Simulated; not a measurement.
Computed with an electronic-structure code, DFT PBE, scalar-relativistic, plane waves, PAW, and for the lanthanide a 4f-in-core norm-conserving potential. All cells share a 660 eV cutoff and Γ-centred k meshes spaced at most about 0.3 Å⁻¹ (about 0.25 or finer for metals, 2π included). No spin polarisation.

These are static total energies at zero pressure.

Compare these two cells of Pr₄Hg, each relaxed at this level.

A.

```cif
data_structure
_symmetry_space_group_name_H-M 'Cmmm'
_symmetry_Int_Tables_number 65
_cell_length_a 8.4552
_cell_length_b 11.5783
_cell_length_c 3.7876
_cell_angle_alpha 90.000
_cell_angle_beta 90.000
_cell_angle_gamma 90.000
_cell_volume 370.79
loop_
_atom_site_label
_atom_site_type_symbol
_atom_site_symmetry_multiplicity
_atom_site_Wyckoff_symbol
_atom_site_fract_x
_atom_site_fract_y
_atom_site_fract_z
_atom_site_occupancy
Pr1 Pr 4 j 0.50000 0.73179 0.50000 1
Pr2 Pr 4 g 0.20463 0.00000 0.00000 1
Hg1 Hg 2 c 0.50000 0.00000 0.50000 1
```

B.

```cif
data_structure
_symmetry_space_group_name_H-M 'P2_1/m'
_symmetry_Int_Tables_number 11
_cell_length_a 6.5087
_cell_length_b 3.7879
_cell_length_c 13.8953
_cell_angle_alpha 90.000
_cell_angle_beta 90.337
_cell_angle_gamma 90.000
_cell_volume 342.58
loop_
_atom_site_label
_atom_site_type_symbol
_atom_site_symmetry_multiplicity
_atom_site_Wyckoff_symbol
_atom_site_fract_x
_atom_site_fract_y
_atom_site_fract_z
_atom_site_occupancy
Pr1 Pr 2 e 0.08340 0.75000 0.84050 1
Pr2 Pr 2 e 0.58034 0.25000 0.81030 1
Pr3 Pr 2 e 0.07638 0.75000 0.38775 1
Pr4 Pr 2 e 0.59065 0.25000 0.39407 1
Hg1 Hg 2 e 0.70365 0.75000 0.99376 1
```

Question: Which would you expect to be lower, and how large is the difference?

Answer: B is lower, by 150 meV/atom. A has space group Cmmm (No. 65), 37.1 Å³/atom and no gap on its mesh; B has space group P2_1/m (No. 11), 34.3 Å³/atom and no gap. Counting all near atoms (those within 1.25 times the shortest distance at each site; a plus sign parts nearer from farther groups; a slash parts the counts of unlike sites), A has Pr 1+6/2+7, Hg 6+2 and B has Pr 12/3+9, Hg 8+2. The denser one is the lower, and pressure would at first widen the difference. In A, around Pr on a site of symmetry m2m lie 1 Hg at 3.11 Å, 6 Pr at 3.71–3.79 Å and 6 Pr at 4.25–4.41 Å; Pr on a site of symmetry 2mm has 2 Hg at 3.13 Å, 1 Pr at 3.46 Å, 6 Pr at 3.71–3.79 Å and 4 Pr at 4.41 Å; around Hg lie 6 Pr at 3.11–3.13 Å and 2 Hg at 3.79 Å. In B, Pr on its first site has 3 Hg at 3.27–3.28 Å and 9 Pr at 3.77–3.90 Å; Pr on its second site has 3 Hg at 3.27–3.30 Å and 9 Pr at 3.55–3.80 Å; Hg is surrounded by 2 Hg at 3.26 Å, 6 Pr at 3.27–3.30 Å and 2 Hg at 3.79 Å; 2 more sites not described. Origin: A, invented; B, invented, then shaken at random and relaxed again.

These runs have no spin–orbit coupling, which can matter for Hg. Cells relaxed within their symmetry can be saddle points.

The lanthanide is trivalent by construction, without f bands, f moments or other valences.
